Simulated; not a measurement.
**NdAs, relaxed from a WC-type start to space group C2 (read at 0.02 Å)**

The computed numbers are results of PBE+U (U_eff = 6 eV on Nd 4f), scalar-relativistic (collinear spin) in a plane-wave PAW code at 420 eV, 8×8×8 k-mesh, Gaussian smearing of 0.05 eV; PAW files: the program's generated set soft_2.

Space group C2 (No. 5). a = 4.159 Å, b = 7.204 Å, c = 3.769 Å, α = 90.00°, β = 90.32°, γ = 90.00°
```
atom  site  symmetry       x       y       z
  Nd    2a         2  0.5000  0.5000  0.0000
  As    2b         2  0.5000  0.8333  0.5000
```

The start was a prototype's sites filled with these elements. The Crystallography Open Database lists the compound in space group Fm-3m (rock salt), so this is a trial structure.

Magnetic state: ferromagnetic, site spin moments Nd 3.02; As -0.07 μB.

**Question.** Which orbitals carry the states at the Fermi level, and how many states are there?

**Answer.** Within 0.1 eV of it: Nd 5d 73 %, As 4p 23 % (shares among the projected shells; no valence p shell of Nd is among them). The density of states at the Fermi level is about 0.17 states/eV per cell, averaged over 0.3 eV.

Density of states (tetrahedra, averaged over 0.5 eV; states/eV per cell of 2 atoms; energy in eV from the Fermi level; projections on Löwdin-orthogonalised atomic orbitals, summed over sites):

| E | total | Nd 4f down | Nd 4f up | As 4p | Nd 5d up | Nd 5d down |
| --- | --- | --- | --- | --- | --- | --- |
| -5.60 | 6.0 | 0.0 | 5.9 | 0.0 | 0.0 | 0.0 |
| -5.10 | 0.0 | 0.0 | 0.0 | 0.0 | 0.0 | 0.0 |
| -4.60 | 0.0 | 0.0 | 0.0 | 0.0 | 0.0 | 0.0 |
| -4.10 | 0.0 | 0.0 | 0.0 | 0.0 | 0.0 | 0.0 |
| -3.60 | 0.2 | 0.0 | 0.0 | 0.1 | 0.0 | 0.0 |
| -3.10 | 1.8 | 0.0 | 0.0 | 1.0 | 0.3 | 0.2 |
| -2.60 | 2.0 | 0.0 | 0.0 | 1.1 | 0.3 | 0.4 |
| -2.10 | 1.2 | 0.0 | 0.0 | 0.7 | 0.2 | 0.2 |
| -1.60 | 1.8 | 0.0 | 0.0 | 1.1 | 0.3 | 0.2 |
| -1.10 | 3.5 | 0.0 | 0.0 | 2.2 | 0.5 | 0.5 |
| -0.60 | 1.5 | 0.0 | 0.0 | 0.9 | 0.2 | 0.2 |
| -0.10 | 0.2 | 0.0 | 0.0 | 0.1 | 0.1 | 0.0 |
| 0.40 | 0.6 | 0.0 | 0.0 | 0.1 | 0.3 | 0.2 |
| 0.90 | 1.9 | 0.0 | 0.1 | 0.1 | 1.0 | 0.5 |
| 1.40 | 9.3 | 0.0 | 7.6 | 0.2 | 0.4 | 0.9 |
| 1.90 | 0.4 | 0.0 | 0.0 | 0.0 | 0.2 | 0.1 |
| 2.40 | 3.0 | 2.0 | 0.0 | 0.1 | 0.4 | 0.4 |
| 2.90 | 7.4 | 5.8 | 0.0 | 0.1 | 0.8 | 0.5 |
| 3.40 | 7.8 | 5.1 | 0.0 | 0.3 | 1.2 | 0.8 |
| 3.90 | 3.2 | 0.7 | 0.0 | 0.3 | 0.8 | 1.0 |
| 4.40 | 2.6 | 0.1 | 0.0 | 0.4 | 0.7 | 0.9 |
| 4.90 | 2.0 | 0.0 | 0.0 | 0.5 | 0.6 | 0.6 |

Formal charges Nd³⁺, As³⁻ leave Nd³⁺ with an open 4f³ shell. The run still finds no gap: within 0.1 eV of the Fermi level the projected states are 73 % Nd 5d, 23 % As 4p.

Hund's first rule gives Nd³⁺ with 3 f electrons 3 unpaired spins, a spin moment of 3 μB; the run has 3.02 μB on Nd (atomic spheres) and 3.08 f electrons on orthogonalised orbitals. The moment is close to the ion's, so in this run the shell is localised and nearly fully polarised. Without spin–orbit coupling the orbital moment, which opposes the spin in such a shell (free ion: L = 6 beside 2S = 3), is missing, so this isn't the moment that neutrons would see.

Open d and f shells can converge to several self-consistent states; this is the one that the run reached. For elements this heavy, spin–orbit coupling would shift levels and gaps; it isn't included here. Site moments are of spin, integrated over atomic spheres. The moments were started parallel, and the real magnetic order may be another.

The state of the open shells isn't shown to be the lowest, and forces and pressures are less sure for it.

Cost: the run behind this (2 atoms in its input, 2 SCF iterations) took 85 s of wall time on 2 threads of Arm Neoverse V2, with a peak memory of 1.3 GiB. The command was `dft run input.yaml --threads 2 --pin off --max-ram 2662MiB --backend cpu --events-out ev --progress --plain --runs-dir out`. The host was shared, and the program was a development build.
